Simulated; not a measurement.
VS:

```
V S
1.0
     1.75553    1.01355    4.88410
    -1.75553    1.01355    4.88410
     0.00000   -2.02711    4.88410
V S
1 1
Direct
  0.50000 0.50000 0.50000
  0.00000 0.00000 0.00000
```

The cell was built by a generator and needn't be a form met in nature.

The cell isn't the ideal one: as made, not relaxed: random cell by space group and Wyckoff sites (R-3m, No. 166).

```yaml
Program: an electronic-structure code
Task: relaxation of cell and atoms
Functional: PBE
Potentials_or_basis: built-in PAW
Cutoff: "420 eV (not typed: the program's choice for these potentials)"
k_mesh: 8 × 8 × 8
Occupations: fermi-dirac, width 0.05 eV
Spin: collinear spin, ferromagnetic start
Starting_moments: "[2.0, 0.0] μB"
```

At the start: volume 26.07 Å³/atom.

**Question.** How do energy, volume and symmetry change on relaxing?

**Answer.** It ends after 12 steps and the volume is 15.31 Å³/atom (-41.3 %); space group R-3m (No. 166, to 0.05 Å); moment 2.42 μB per cell.

The path:
```csv
step,energy change (eV),largest force (eV/Å),volume (Å³)
1,0.0000,0.0000,52.14
2,-0.5768,0.0000,48.45
3,-1.1620,0.0000,44.94
4,-1.7335,0.0000,41.72
5,-2.2597,0.0000,38.68
6,-2.7178,0.0000,35.75
7,-3.0604,0.0000,32.82
8,-3.2093,0.0000,29.79
9,-3.2239,0.0000,30.40
10,-3.2258,0.0000,30.45
11,-3.2263,0.0000,30.63
12,-3.2242,0.0000,30.63
```

Final structure:
```
CELL_PARAMETERS angstrom
1.69789 0.98028 3.06698
-1.69789 0.98028 3.06698
0.00000 -1.96056 3.06698
ATOMIC_POSITIONS crystal
V 0.50000 0.50000 0.50000
S 0.00000 0.00000 0.00000
```

Caveat: the volume moved by over 15 %; the plane-wave basis is chosen anew once the cell has moved, so the energies of steps on either side of that aren't comparable.

The PBE cell relaxation behind this (2 atoms in its input) took 1.9 min on one thread of Arm Neoverse N1, with a peak memory of 0.43 GiB. The command was `dft run input.yaml --threads 1 --pin off --max-ram 2560MiB --backend cpu --events-out ev --progress --plain --runs-dir out`. The host was shared, and the program was a development build.
